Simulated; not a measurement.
# Is this AlH3 structure stable?

The cell was found from a structure generator's guess, not taken from experiment.

These are results of DFT PBE, scalar-relativistic, plane waves, PAW, not measurements. Cutoff 420 eV, Γ-centred 4×4×4 mesh (16-atom cell), Gaussian smearing of 0.02 eV, no spin polarisation.

```
Al H
1.0
     5.27309    0.00000    0.00000
     0.00000    5.27309    0.00000
     0.00000    0.00000    5.27309
Al H
4 12
Direct
  0.34625 0.65375 0.15375
  0.84625 0.84625 0.84625
  0.65375 0.15375 0.34625
  0.15375 0.34625 0.65375
  0.03765 0.75690 0.09802
  0.53765 0.74310 0.90198
  0.59802 0.46235 0.24310
  0.40198 0.96235 0.25690
  0.25690 0.40198 0.96235
  0.24310 0.59802 0.46235
  0.74310 0.90198 0.53765
  0.75690 0.09802 0.03765
  0.90198 0.53765 0.74310
  0.09802 0.03765 0.75690
  0.46235 0.24310 0.59802
  0.96235 0.25690 0.40198
```

Formation energies are uncorrected and refer to the elements' standard structures at the same level (H₂ as a molecule).

Question: These tests were run: energy against the elements; phonons at Γ; elastic tensor. What do they show?

Answer:

```
                       test                        result
energy against the elements                +0.048 eV/atom
               phonons at Γ  lowest optical mode 165 cm⁻¹
             elastic tensor       least eigenvalue 32 GPa
```

It fails one test: energy against the elements. It may still be a metastable minimum.

With hydrogen, zero-point motion can shift formation energies by some tens of meV/atom. The run for the phonons used a 4×4×4 k mesh. The run for the elastic tensor used a 4×4×4 k mesh.

Wall time of the runs, where recorded: PBE single point (16 atoms), 3.3 s; PBE cell relaxation (16 atoms), 13 s; PBE phonon run, 90 s; PBE elastic-constant run (16 atoms), 3.9 min. They ran on one thread of Arm Neoverse V1. Launch command: `dft run input.yaml --threads 1 --pin off --max-ram 2560MiB --backend cpu --events-out ev --progress --plain --runs-dir out`. The times give a sense of scale, and aren't a controlled comparison. The hosts were shared, and the program was a development build.
